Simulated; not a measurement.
# Mg₃CdSe₄ under compression: one row to predict

It was reached by relaxing an invented guess, and it needn't be the stable form of this composition.

All numbers below come from an electronic-structure code, DFT PBE, scalar-relativistic, plane waves, PAW. Settings of the last relaxation (16-atom cell): 420 eV, 4×4×4 k points, Gaussian smearing of 0.02 eV, no spin polarisation.

```cif
data_structure
_symmetry_space_group_name_H-M 'P 1'
_symmetry_Int_Tables_number 1
_cell_length_a 8.5679
_cell_length_b 7.4188
_cell_length_c 6.9474
_cell_angle_alpha 90.000
_cell_angle_beta 90.000
_cell_angle_gamma 90.000
_cell_volume 441.60
loop_
_atom_site_label
_atom_site_type_symbol
_atom_site_fract_x
_atom_site_fract_y
_atom_site_fract_z
_atom_site_occupancy
Mg1 Mg 0.25015 0.33376 0.99839 1
Mg2 Mg 0.74985 0.33376 0.99839 1
Mg3 Mg 0.00000 0.16801 0.49873 1
Mg4 Mg 0.50000 0.83199 0.99873 1
Mg5 Mg 0.75015 0.66624 0.49839 1
Mg6 Mg 0.24985 0.66624 0.49839 1
Cd1 Cd 0.50000 0.16625 0.49980 1
Cd2 Cd 0.00000 0.83375 0.99980 1
Se1 Se 0.50000 0.16547 0.88653 1
Se2 Se 0.00000 0.17527 0.87291 1
Se3 Se 0.24432 0.33696 0.37263 1
Se4 Se 0.75568 0.33696 0.37263 1
Se5 Se 0.25568 0.66304 0.87263 1
Se6 Se 0.74432 0.66304 0.87263 1
Se7 Se 0.00000 0.83453 0.38653 1
Se8 Se 0.50000 0.82473 0.37291 1
```

The cell was set to several volumes, with shape and atoms relaxed at each where symmetry leaves them free. Pressure is positive in compression, and energies count from the lowest row.

```
row  V (Å³/atom)  P (GPa)  ΔE (meV/atom)  gap on mesh (eV)
  1       24.288     7.49           69.4              2.51
  2       25.116        ?              ?                 ?
  3       25.944     3.16           15.5              2.26
  4       26.772     1.46            3.7              2.14
  5       27.600     0.01            0.0              2.03
  6       28.428    -1.24            3.3              1.92
  7       29.256    -2.30           12.5              1.82
  8       30.360    -3.49           32.6              1.69
```

Task: Find B = −V·ΔP/ΔV from rows 4 and 6 and from rows 1 and 3, and from the two its slope B′ and its value B0 at zero pressure.

Result: Rows 4 and 6 give −(26.772 + 28.428)/2 × (-1.24 − (1.46))/(28.428 − 26.772) = 45.0 GPa at a mean pressure of 0.11 GPa. Rows 1 and 3 give −(24.288 + 25.944)/2 × (3.16 − (7.49))/(25.944 − 24.288) = 65.7 GPa at a mean pressure of 5.33 GPa. So B′ = (65.7 − 45.0)/(5.33 − (0.11)) = 3.97 and B0 = 45.0 − 3.97 × (0.11) = 44.6 GPa. A third-order Birch–Murnaghan fit to all the energies gives B0 = 44.7 GPa and B′ = 4.2.

Task: Estimate the pressure and energy of row 2.

Result: From row 5, V0 = 27.600 × (1 + (0.01)/44.6) = 27.606 Å³/atom. Murnaghan's form P = (B0/B′)·[(V0/V)^B′ − 1] gives (44.6/3.97) × [(27.606/25.116)^3.97 − 1] = 5.12 GPa; the computed pressure is 5.15 GPa, so the estimate is off by -0.03 GPa. The work of compression from row 3, with the mean of the two pressures, gives ΔE = 15.5 + (5.12 + 3.16)/2 × (25.944 − 25.116)/160.2 × 1000 = 36.9 meV/atom (1 eV/Å³ = 160.2 GPa); the computed value is 36.9 meV/atom.

Task: Fit the gap against pressure through the other rows and estimate it at the computed pressure of row 2.

Result: Over the 7 rows the mean pressure is 0.7271 GPa and the mean gap is 2.053 eV. The sums of products of deviations are S_xx = 83.52 and S_xy = 6.172, so the slope is 6.172/83.52 = 0.0739 (r = 0.99, rms misfit 0.03 eV). At 5.15 GPa the line gives 2.053 + (0.0739) × (5.15 − 0.7271) = 2.38 eV. The computed value is 2.38 eV, so the line is off by 0.00 eV, less than the largest miss among the fitted rows (0.05 eV).

Kohn–Sham gaps at this level usually fall short of measured ones. All volumes keep the k mesh of the relaxed cell. A later test with randomly moved atoms came back to the same energy, though modes that don't fit the test's cell weren't probed.

Compression widens the gap in every row, while the lattice stiffens in the way expected of a moderately soft, partly ionic selenide. The structure is a wurtzite-type network of tetrahedra. In such compounds the valence-band top is mainly Se 4p and the conduction-band bottom has cation s character with an antibonding Se s admixture. Shorter bonds push that antibonding state up faster than the valence edge, which is probably the main cause of the trend here.

The gap is closer to linear in volume than in pressure, because each further increment of pressure shortens the bonds less. The fitted line therefore lies above the computed gaps at both ends of the range and below them in the middle. Its exact hit at 5.15 GPa falls near a crossing of line and curve and doesn't establish a constant pressure coefficient; extrapolation to higher pressure would probably overestimate the gap. The smooth equation of state also doesn't rule out a transition to a denser, six-coordinate rock-salt-type phase, a familiar response of tetrahedral selenides to pressure.

Wall-clock times with 16 atoms in the input, where recorded: PBE cell relaxation (2 runs), 64 s to 5.6 min each; PBE fixed-volume relaxation (7 runs), 3.7 to 5.9 min each. They ran on one thread of Intel Xeon Platinum 8559C (Emerald Rapids). Launch command: `dft run input.yaml --threads 1 --pin off --max-ram 2560MiB --backend cpu --events-out ev --progress --plain --runs-dir out`. The times give a sense of scale, and aren't a controlled comparison. The hosts were shared with other jobs. The program was a development build.
